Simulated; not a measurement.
Level of theory: DFT PBE, scalar-relativistic, plane waves, PAW. All cells share a 420 eV cutoff and Γ-centred k meshes spaced at most about 0.3 Å⁻¹ (about 0.25 or finer for metals, 2π included). No spin polarisation in the final relaxations.

Temperature and zero-point effects are left out.

Compare these two cells of Lu₂AlN₃, each relaxed at this level.

A.

Space group P4/mmm (No. 123). a = 3.663 Å, b = 3.663 Å, c = 8.861 Å, α = 90.00°, β = 90.00°, γ = 90.00°
| atom | site | symmetry | x | y | z |
| --- | --- | --- | --- | --- | --- |
| Lu | 2g | 4mm | 0.0000 | 0.0000 | 0.6593 |
| Al | 1a | 4/mmm | 0.0000 | 0.0000 | 0.0000 |
| N | 1d | 4/mmm | 0.5000 | 0.5000 | 0.5000 |
| N | 2e | mmm. | 0.5000 | 0.0000 | 0.5000 |

B.

Space group P-6m2 (No. 187). a = 3.318 Å, b = 3.318 Å, c = 8.731 Å, α = 90.00°, β = 90.00°, γ = 120.00°
```tsv
atom	site	symmetry	x	y	z
Lu	2i	3m.	0.6667	0.3333	0.3323
Al	1a	-6m2	0.0000	0.0000	0.0000
N	2i	3m.	0.6667	0.3333	0.9116
N	1d	-6m2	0.3333	0.6667	0.5000
```

Problem. Which would you expect to be lower, and how large is the difference?

Solution. B is lower, by 0.99 eV/atom. A has space group P4/mmm (No. 123), 19.8 Å³/atom and no gap on its mesh; B has space group P-6m2 (No. 187), 13.9 Å³/atom and no gap. Counting N atoms around Al and Lu (those within 1.25 times the shortest such distance or 1.15 times the sum of covalent radii; a plus sign parts nearer from farther groups; the shortest distance is added where it is long for a bond), A has Lu 4+4, Al 16 from 4.8 Å and B has Lu 1+3, Al 6. B holds N–N pairs (shortest 1.54 Å); in A the shortest N–N distance is 1.83 Å, near bonding range too. The denser one is the lower, and pressure would at first widen the difference. In A, Lu is surrounded by 4 N at 2.31 Å, 1 Lu at 2.82 Å, 4 N at 2.95 Å and 1 Al at 3.02 Å; Al is surrounded by 2 Lu at 3.02 Å and 4 Al at 3.66 Å; N on a site of symmetry 4/mmm is surrounded by 4 N at 1.83 Å; 1 more site not described. In B, around Lu lie 1 N at 2.13 Å and 3 N at 2.41 Å; Al has 6 N at 2.07 Å; N on a site of symmetry 3m is surrounded by 1 N at 1.54 Å, 3 Al at 2.07 Å and 1 Lu at 2.13 Å; 1 more site not described. Both come from invented guesses. A third cell relaxed alike, in R-3m, lies 0.33 eV/atom below the lower of the two.

Cells relaxed within their symmetry can be saddle points.

Time and hardware: 3 of the runs behind this (PBE cell relaxation; inputs of 6 atoms) took 1.8 to 3 min of wall time each, on one thread of Arm Neoverse V1. Launch command: `dft run input.yaml --threads 1 --pin off --max-ram 2560MiB --backend cpu --events-out ev --progress --plain --runs-dir out`. The hosts were shared, so the times are rough. The program was a development build.
